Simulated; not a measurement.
Level of theory: DFT PBE, scalar-relativistic, plane waves, PAW. Settings: cutoff 420 eV, Γ-centred meshes spaced at most about 0.3 Å⁻¹, and about 0.25 Å⁻¹ or finer for metals (2π included), Gaussian smearing. Collinear spin in cells that started with moments and kept them past the coarse steps, no spin elsewhere.

Each of these unrelaxed guesses is relaxed in cell and atoms within its symmetry. A guess keeps its type if space group and coordination stay and the shape of the cell changes little (axis ratios within about 15 %, angles within 6°); the volume may change.

1. IrRu4

```
CELL_PARAMETERS angstrom
2.70493 0.00000 0.00000
-1.35246 2.34254 0.00000
0.00000 0.00000 21.36806
ATOMIC_POSITIONS crystal
Ru 0.33333 0.66667 0.65000
Ru 0.33333 0.66667 0.85000
Ru 0.33333 0.66667 0.05000
Ru 0.33333 0.66667 0.45000
Ru 0.66667 0.33333 0.95000
Ru 0.66667 0.33333 0.15000
Ru 0.66667 0.33333 0.35000
Ru 0.66667 0.33333 0.55000
Ir 0.33333 0.66667 0.25000
Ir 0.66667 0.33333 0.75000
```

2. Mg3Zn2O

```
CELL_PARAMETERS angstrom
2.62229 1.51398 3.70456
-2.62229 1.51398 3.70456
0.00000 -3.02796 3.70456
ATOMIC_POSITIONS crystal
Mg 0.00000 0.00000 0.50000
Mg 0.00000 0.50000 0.00000
Mg 0.50000 0.00000 0.00000
Zn 0.62934 0.62934 0.62934
Zn 0.37066 0.37066 0.37066
O 0.00000 0.00000 0.00000
```

3. TaSi2

```
CELL_PARAMETERS angstrom
3.61611 0.00000 0.00000
-1.80805 3.13164 0.00000
0.00000 0.00000 4.74733
ATOMIC_POSITIONS crystal
Ta 0.66667 0.33333 0.50000
Si 0.33333 0.66667 0.22719
Si 0.33333 0.66667 0.77281
```

4. Cd5Se2S3

```
CELL_PARAMETERS angstrom
-2.06021 2.06021 14.56789
2.06021 -2.06021 14.56789
2.06021 2.06021 -14.56789
ATOMIC_POSITIONS crystal
Cd 0.60000 0.60000 0.00000
Cd 0.20000 0.20000 0.00000
Cd 0.80000 0.80000 0.00000
Cd 0.40000 0.40000 0.00000
Cd 0.00000 0.00000 0.00000
Se 0.85000 0.35000 0.50000
Se 0.65000 0.15000 0.50000
S 0.25000 0.75000 0.50000
S 0.45000 0.95000 0.50000
S 0.05000 0.55000 0.50000
```

5. Ti2AlC (collinear spin from parallel moments)

```
CELL_PARAMETERS angstrom
2.45777 -2.52516 0.00000
2.45777 2.52516 0.00000
0.00000 0.00000 4.37555
ATOMIC_POSITIONS crystal
Ti 0.00000 0.00000 0.25001
Ti 0.00000 0.00000 0.74999
Al 0.50000 0.50000 0.50000
C 0.50000 0.50000 0.00000
```

Task: Which guesses survive the relaxation?

Result: Guesses 1 and 4 keep their type.

```
guess  kept  start group  end group  V start (Å³/atom)  V end  b/a and c/a, end over start  nearest neighbours start  nearest neighbours end
    1   yes     P6_3/mmc   P6_3/mmc               13.5   13.9                   1.00, 1.00              Ir 12, Ru 12            Ir 12, Ru 12
    2    no         R-3m       R-3m               14.7   15.9                   1.00, 0.78          Mg 8, O 6, Zn 13         Mg 4, O 6, Zn 1
    3    no        P-6m2      P-6m2               17.9   16.4                   1.00, 1.62                Si 4, Ta 6             Si 4, Ta 12
    4   yes        I-4m2      I-4m2               24.7   27.5                   1.00, 1.00           Cd 4, S 4, Se 4         Cd 4, S 4, Se 4
    5    no         Cmmm     P4/mmm               13.6   13.2                            -           Al 2, C 2, Ti 2        Al 12, C 8, Ti 5
```

Neighbours count within 15 % of an atom's shortest distance; end groups are read at 0.02 Å (0.05 Å in metals).

Spin–orbit coupling, which can matter for Ir and Ta, is left out. A magnetic state wasn't ruled out in cells without spin, among them TaSi2 P-6m2. Another magnetic order may lie lower. Cells relaxed within their symmetry can be saddle points; a later kick test found a lower structure for TaSi2 P-6m2.

Run times: 5 of the runs behind this (PBE cell relaxation; inputs of 3 to 10 atoms) took 69 s to 8.6 min of wall time each (median 6.4 min), on 1 to 4 threads of Arm Neoverse V2 or Intel Xeon at 2.5 GHz (Skylake/Cascade Lake). Launch command of the longest: `dft run input.yaml --threads 1 --pin off --max-ram 2560MiB --backend cpu --events-out ev --progress --plain --runs-dir out`. The hosts were shared, and the program was a development build.
